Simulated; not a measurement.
Theory: DFT PBE, scalar-relativistic, plane waves, PAW. Cutoff 420 eV, Γ-centred meshes of about 0.25 Å⁻¹ or finer for metals and 0.3 Å⁻¹ for insulators (2π included), Gaussian smearing. No spin polarisation.

These are static total energies at zero pressure.

Two relaxed structures of Li2B3:

1.

```
CELL_PARAMETERS angstrom
1.90045 -8.44663 0.00000
1.90045 8.44663 0.00000
0.00000 0.00000 3.08069
ATOMIC_POSITIONS crystal
Li 0.29746 0.70254 0.25000
Li 0.70254 0.29746 0.75000
Li 0.56638 0.43362 0.25000
Li 0.43362 0.56638 0.75000
B 0.97864 0.02136 0.25000
B 0.02136 0.97864 0.75000
B 0.15077 0.84923 0.25000
B 0.84923 0.15077 0.75000
B 0.86879 0.13121 0.25000
B 0.13121 0.86879 0.75000
```

2.

```
CELL_PARAMETERS angstrom
0.00000 3.80226 4.28440
2.45703 0.00000 4.28440
2.45703 3.80226 0.00000
ATOMIC_POSITIONS crystal
Li 0.75000 0.75000 0.75000
Li 0.25000 0.25000 0.25000
Li 0.79172 0.20828 0.79172
Li 0.20828 0.79172 0.20828
B 0.20721 0.58925 0.79279
B 0.41075 0.79279 0.58925
B 0.79279 0.41075 0.20721
B 0.58925 0.20721 0.41075
B 0.79605 0.79605 0.20395
B 0.20395 0.20395 0.79605
```

Question: Which would you expect to be lower, and how large is the difference?

Answer: Cell 1 is lower, by 98 meV/atom. Cell 1 has space group Cmcm (No. 63), 9.9 Å³/atom and no gap on its mesh; cell 2 has space group Fmmm (No. 69), 8.0 Å³/atom and no gap. Counting B atoms around Li (those within 1.25 times the shortest such distance or 1.15 times the sum of covalent radii; a plus sign parts nearer from farther groups; a slash parts the counts of unlike sites), cell 1 has Li 2+5/12 and cell 2 has Li 8/10. Cell 1 holds B–B chains (shortest 1.58 Å); cell 2 holds B–B nets (shortest 1.74 Å). The lower one is the more open, so pressure narrows the difference. In cell 1, Li on its first site is surrounded by 2 B at 2.25 Å, 5 B at 2.48–2.60 Å and 6 Li at 2.77–2.93 Å; around Li on its second site lie 4 B at 2.38–2.41 Å, 8 B at 2.56–2.68 Å and 4 Li at 2.72–2.77 Å; B on its first site has 2 B at 1.70 Å, 1 B at 1.86 Å, 2 Li at 2.41 Å and 4 Li at 2.56 Å; 2 more sites not described. In cell 2, Li on a site of symmetry 222 is surrounded by 8 B at 2.30 Å and 6 Li at 2.46–2.49 Å; around Li on a site of symmetry m2m lie 6 B at 2.36 Å, 6 Li at 2.49–2.54 Å and 4 B at 2.56 Å; around B on a site of symmetry m lie 2 B at 1.74–1.75 Å, 2 B at 1.88–1.91 Å, 4 Li at 2.30–2.36 Å, 2 Li at 2.56 Å and 2 B at 2.56–2.61 Å; 1 more site not described. Both come from trial cells of a structure search, whose lowest cell (C2/m, 10.8 Å³/atom) lies 73 meV/atom below the lower of the two.

Cells relaxed within their symmetry can be saddle points. Some types were kept out of the candidates beforehand, so the set may lack a known form.

Cost: 3 of the runs behind this (PBE cell relaxation; inputs of 10 atoms) took 66 s to 4.8 min of wall time each, on one thread of Arm Neoverse V1. Launch command: `dft run input.yaml --threads 1 --pin off --max-ram 2560MiB --backend cpu --events-out ev --progress --plain --runs-dir out`. The hosts were shared, so the times are rough. The program was a development build.
